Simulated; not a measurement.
**MgCdTe2: the band gap up the ladder of functionals**

One table from this session's results is given with a row withheld; the runs are named, their logs left out.

Code: an electronic-structure code. PAW datasets, plane waves. Simulation only: spin-unpolarised, and no claim that this is the phase found in nature.

## The cell

The cell was relaxed beforehand with r2SCAN.

It is trigonal, R3m (No. 160); conventional cell a = 4.609 Å, c = 22.510 Å, 34.51 Å³ an atom. Mg has 4 Te at 2.80 Å; Cd has 4 Te at 2.84 Å; Te has 3 Mg at 2.80 Å and 1 Cd at 2.84 Å; Te has 1 Mg at 2.80 Å and 3 Cd at 2.84 Å.

Coordinates:

```cif
data_structure
_symmetry_space_group_name_H-M 'P 1'
_symmetry_Int_Tables_number 1
_cell_length_a 7.9611
_cell_length_b 7.9611
_cell_length_c 7.9611
_cell_angle_alpha 33.655
_cell_angle_beta 33.655
_cell_angle_gamma 33.655
_cell_volume 138.06
loop_
_atom_site_label
_atom_site_type_symbol
_atom_site_fract_x
_atom_site_fract_y
_atom_site_fract_z
_atom_site_occupancy
Mg1 Mg 0.00083 0.00083 0.00083 1
Cd1 Cd 0.49947 0.49947 0.49947 1
Te1 Te 0.37332 0.37332 0.37332 1
Te2 Te 0.87639 0.87639 0.87639 1
```

The first run:

File input.yaml:

```yaml
crystal:
  lattice:
    - [2.304685389, 1.3306107297, 7.503171328]
    - [-2.304685389, 1.3306107297, 7.503171328]
    - [0.0, -2.6612214595, 7.503171328]
  atoms:
    - { symbol: Mg, position: [1.0008270693, 0.0008270693, 0.0008270693] }
    - { symbol: Cd, position: [0.4994689558, 0.4994689558, 0.4994689558] }
    - { symbol: Te, position: [0.3733188524, 0.3733188524, 0.3733188524] }
    - { symbol: Te, position: [0.8763851224, 0.8763851224, 0.8763851224] }
kpoints:
  mp_grid: { grid: [6, 6, 6] }
  band_path:
    path:
      - [[0.0, 0.0, 0.0], [-0.5, -0.5, -0.5], [-0.5, -0.187632930993, -0.812367069007]]
      - [[-0.187632930993, 0.187632930993, -0.5], [-2.194039483053e-17, -2.194039483053e-17, -0.5], [0.0, 0.0, 0.0], [-8.871729010683e-17, 0.3438164654965, -0.3438164654965]]
      - [[-0.3438164654965, 2.679820326035e-17, -0.6561835345035], [-0.5, -4.388078966106e-17, -0.5], [0.0, 0.0, 0.0]]
    npoints: 10
hamiltonian:
  xc: pbe
scf:
  occupations: { method: fermi_dirac, width: 0.02 }
  n_extra_bands: 5
output:
  forces: true
  stress: true
  eigenvalues: true
  write_density: true
  write_potential: true
  elf: true
  volumetric_format: npy
```

Run with:

```bash
> dft run input.yaml --threads 2 --pin off --max-ram 2211MiB --backend cpu --events-out ev --progress --plain --runs-dir out
```

Steps of the session up to this table: PBE bands along the symmetry lines; r2SCAN at the same geometry; Single point with HSE06; Single point with PBE+SOC; Quasiparticle levels, G0W0@PBE; PBE0.

One of the session's tables, all rows but one given; the rest of the session is left out.

| level | gap (eV) |
| --- | --- |
| PBE | 1.31 |
| r2SCAN | 1.84 |
| HSE06 | 2.17 |
| PBE+SOC | 1.05 |
| G0W0@PBE (412 empty bands) | ? |
| PBE0 | 2.80 |

**Question.** Estimate the row for G0W0@PBE (412 empty bands).

The run gave: gap (eV): 2.16. In the column «gap (eV)» it lies between r2SCAN (1.84) and HSE06 (2.17).

Meshes: PBE 6×6×6, r2SCAN 6×6×6, HSE06 4×4×4, PBE+SOC 6×6×6, PBE0 4×4×4

In words: PBE+SOC gives the least gap, 1.05 eV, and PBE0 the largest, 2.80 eV. PBE reaches 61 % of the G0W0@PBE value, and r2SCAN 85 %. PBE0 lies 0.63 eV above HSE06, which differs from it by screening the long-range exchange. G0W0 here is at a finite number of bands, screening cutoff and k mesh, not at the basis limit.

Caveats from the session: Warnings in the runs' records: stress scf threshold loose, stress exchange threshold loose.

Run times: 6 timed runs behind this (inputs of 4 atoms) took 20 s to 18 min of wall time each (median 2.2 min), on 2 threads of Arm Neoverse V1. Of these: r2SCAN single point, 20 s; PBE band structure, 20 s; HSE06 single point, 3.4 min; PBE0 single point, 3.4 min. The times give a sense of scale, and aren't a controlled comparison. The hosts were shared, and the program was a development build.
